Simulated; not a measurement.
# Two states of GdPd2

```yaml
crystal:
  lattice:
    - [-2.21058, 2.22616, 5.00758]
    - [5.96927, 1.90330, 4.86700]
    - [1.88772, 6.20873, -4.94677]
  atoms:
    - { symbol: Pd, position: [0.04947, 0.13184, 0.63811] }
    - { symbol: Pd, position: [0.55395, 0.59469, 0.56549] }
    - { symbol: Pd, position: [0.50162, 0.10913, 0.12903] }
    - { symbol: Pd, position: [0.01075, 0.62682, 0.12807] }
    - { symbol: Pd, position: [0.00096, 0.35755, 0.90396] }
    - { symbol: Pd, position: [0.50234, 0.87220, 0.88214] }
    - { symbol: Pd, position: [0.54798, 0.34166, 0.35299] }
    - { symbol: Pd, position: [0.02221, 0.92095, 0.44443] }
    - { symbol: Gd, position: [0.00519, 0.02642, 0.03937] }
    - { symbol: Gd, position: [0.49106, 0.47275, 0.94728] }
    - { symbol: Gd, position: [0.49865, 0.01163, 0.50361] }
    - { symbol: Gd, position: [0.99898, 0.50208, 0.50777] }
```

Level: PBE, with U_eff = 3.44 eV on Gd f (all-electron-ortho-atomic projectors); 420 eV; 4×3×3 (shifted by 0.5, 0.5, 0 steps) mesh; methfessel-paxton occupations (width 0.055 eV); the program, fixed geometry.

State A: Gd9 up, Gd10 down, Gd11 down, Gd12 up (collinear spin). State B: Gd9 up, Gd10 up, Gd11 up, Gd12 up (collinear spin).

Task: Which state is lower, and how do they differ?

Result: State B is lower by 7.8 meV an atom at zero smearing. So small a gap isn't resolved on this mesh where a state is a metal.

| state | free energy (meV/atom) | largest moment in a small sphere (μB) | net moment (μB/cell) | gap on mesh (eV) | pressure (GPa) | largest force (eV/Å) |
| --- | --- | --- | --- | --- | --- | --- |
| A | 7.7 | 7.08 | 0.24 | metal | -9.2 | 4.32 |
| B | 0.0 | 7.14 | 29.35 | metal | -9.1 | 4.32 |

Origin: a strained cell with displaced atoms, so it need not be a known compound. Caveats: atoms or cell far from equilibrium.

Cost: of two timed runs behind this (inputs of 12 atoms), the shorter took 3.6 min of wall time and the longer 4.2 min, on 2 threads (processor not recorded). The program was a development build.
